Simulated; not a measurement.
## Calculated ²³Na nuclear quadrupole resonance for Na2Al2B2O7

Cell: a refined structure from the COD, ions relaxed with PBE at fixed cell.

```yaml
crystal:
  lattice:
    - [4.81130, 0.00000, 0.00000]
    - [-2.40565, 4.16671, 0.00000]
    - [0.00000, 0.00000, 15.27810]
  atoms:
    - { symbol: Na, position: [0.00000, 0.00000, 0.00000] }
    - { symbol: Na, position: [0.00000, 0.00000, 0.50000] }
    - { symbol: Na, position: [0.00000, 0.00000, 0.25000] }
    - { symbol: Na, position: [0.00000, 0.00000, 0.75000] }
    - { symbol: Al, position: [0.33333, 0.66667, 0.63721] }
    - { symbol: Al, position: [0.33333, 0.66667, 0.86279] }
    - { symbol: Al, position: [0.66667, 0.33333, 0.36279] }
    - { symbol: Al, position: [0.66667, 0.33333, 0.13721] }
    - { symbol: B, position: [0.33333, 0.66667, 0.10237] }
    - { symbol: B, position: [0.33333, 0.66667, 0.39763] }
    - { symbol: B, position: [0.66667, 0.33333, 0.89763] }
    - { symbol: B, position: [0.66667, 0.33333, 0.60237] }
    - { symbol: O, position: [0.95979, 0.61211, 0.89760] }
    - { symbol: O, position: [0.38789, 0.34768, 0.89760] }
    - { symbol: O, position: [0.65232, 0.04021, 0.89760] }
    - { symbol: O, position: [0.38789, 0.04021, 0.60240] }
    - { symbol: O, position: [0.65232, 0.61211, 0.60240] }
    - { symbol: O, position: [0.95979, 0.34768, 0.60240] }
    - { symbol: O, position: [0.04021, 0.38789, 0.10240] }
    - { symbol: O, position: [0.61211, 0.65232, 0.10240] }
    - { symbol: O, position: [0.34768, 0.95979, 0.10240] }
    - { symbol: O, position: [0.61211, 0.95979, 0.39760] }
    - { symbol: O, position: [0.34768, 0.38789, 0.39760] }
    - { symbol: O, position: [0.04021, 0.65232, 0.39760] }
    - { symbol: O, position: [0.66667, 0.33333, 0.25000] }
    - { symbol: O, position: [0.33333, 0.66667, 0.75000] }
```

Atoms are numbered from 1 in the order listed; like atoms form one site, named after its first atom.

Computed with an electronic-structure code: DFT, r2SCAN, plane waves and PAW, scalar-relativistic, 500 eV cutoff, Γ-centred 5×5×2 k-points, Fermi–Dirac smearing 0.02 eV.

²³Na: I = 3/2, Q = 104.0 mb (year-2017 value). Static lattice, zero field.

Q: At which frequencies do the ²³Na NQR lines lie?

A: For I = 3/2 there is one line, ν = (|C_Q|/2)(1 + η²/3)^½.

```csv
site,atoms,V_zz (10²¹ V/m²),C_Q (MHz),η,line frequencies (MHz)
Na1,"1, 2",-1.11,-2.78,0.00,1.39
Na3,"3, 4",-0.14,-0.351,0.00,0.175
```

An axis of threefold or higher order runs through Na1 and Na3, so V_zz lies along it and η is zero.

The database entry as given showed forces above 3 eV/Å or a pressure above 30 GPa, though relaxing it moves no atom far.

Hardware: 1 thread of Arm Neoverse V2 (aarch64; 8 cores open to the job, memory cap 2.5 GiB, no GPU), a shared host with a load of 0.6 a core. Wall time 55 s, CPU time 48 s, peak memory 1.3 GiB.
